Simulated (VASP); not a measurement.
# CdTe: band gap with a hybrid functional, by functional

CdTe, F-43m (no. 216), 2 atoms in the cell.

| Functional | Gap, path and mesh (eV) | Direct gap, path and mesh (eV) | Gap on the mesh (eV) | Direct gap at Γ (eV) | Time (s) |
|---|---|---|---|---|---|
| HF | 6.60 | 6.60 | 6.60 | 6.60 | 745 |
| RSHXLDA | 6.01 | 6.01 | 6.01 | 6.01 | 740 |
| RSHXPBE | 6.69 | 6.69 | 6.69 | 6.69 | 850 |
| HF with LDA correlation | 6.66 | 6.66 | 6.66 | 6.66 | 728 |

## Input of the first row

INCAR.step1:
```
PREC = Accurate ; ENCUT = 450
EDIFF = 1E-5 ; ISMEAR = 0
SIGMA = 0.02 ; LREAL = False
LASPH = True ; GGA_COMPAT = False
ALGO = Normal ; NELM = 150
ISIF = 2 ; LWAVE = True
LCHARG = False ; GGA = PE
NBANDS = 16 ; KPAR = 4
```

INCAR.step2, as INCAR.step1 but for:
```
- EDIFF = 1E-5
- LWAVE = True
+ EDIFF = 1E-6
+ LWAVE = False
+ ISTART = 1
+ LHFCALC = True
+ AEXX = 1.0
+ ALDAC = 0.0
+ AGGAC = 0.0
+ PRECFOCK = Fast
+ HFRCUT = -1
```

KPOINTS:
```
k-points
0
Gamma
  6 6 6
```

KPOINTS_OPT:
```
path GXWKGLUWLK,UX
6
line-mode
reciprocal
 0.0000000000  0.0000000000  0.0000000000  G
 0.5000000000  0.0000000000  0.5000000000  X

 0.5000000000  0.0000000000  0.5000000000  X
 0.5000000000  0.2500000000  0.7500000000  W

 0.5000000000  0.2500000000  0.7500000000  W
 0.3750000000  0.3750000000  0.7500000000  K

 0.3750000000  0.3750000000  0.7500000000  K
 0.0000000000  0.0000000000  0.0000000000  G

 0.0000000000  0.0000000000  0.0000000000  G
 0.5000000000  0.5000000000  0.5000000000  L

 0.5000000000  0.5000000000  0.5000000000  L
 0.6250000000  0.2500000000  0.6250000000  U

 0.6250000000  0.2500000000  0.6250000000  U
 0.5000000000  0.2500000000  0.7500000000  W

 0.5000000000  0.2500000000  0.7500000000  W
 0.5000000000  0.5000000000  0.5000000000  L

 0.5000000000  0.5000000000  0.5000000000  L
 0.3750000000  0.3750000000  0.7500000000  K

 0.6250000000  0.2500000000  0.6250000000  U
 0.5000000000  0.0000000000  0.5000000000  X
```

POSCAR:
```
CdTe
1.0
    0.0000000000      3.2050000000      3.2050000000
    3.2050000000      0.0000000000      3.2050000000
    3.2050000000      3.2050000000      0.0000000000
Te Cd
1 1
Direct
    0.7500000000      0.7500000000      0.7500000000
    0.0000000000      0.0000000000      0.0000000000
```

Commands (each step's output is kept before the next begins):
```
cat potpaw_PBE.64/Te/POTCAR potpaw_PBE.64/Cd/POTCAR > POTCAR
cp INCAR.step1 INCAR
mpirun -np 4 vasp_std > vasp.out
cp INCAR.step2 INCAR
mpirun -np 4 vasp_std > vasp.out
```

Changes of the last row against the first:
```
(step 2)
- GGA = PE
- ALDAC = 0.0
+ GGA = CA
+ ALDAC = 1.0
```

VASP 6.6.1 took 745 s on 4 cores (Intel Xeon 6975P-C (Granite Rapids)), a shared host.
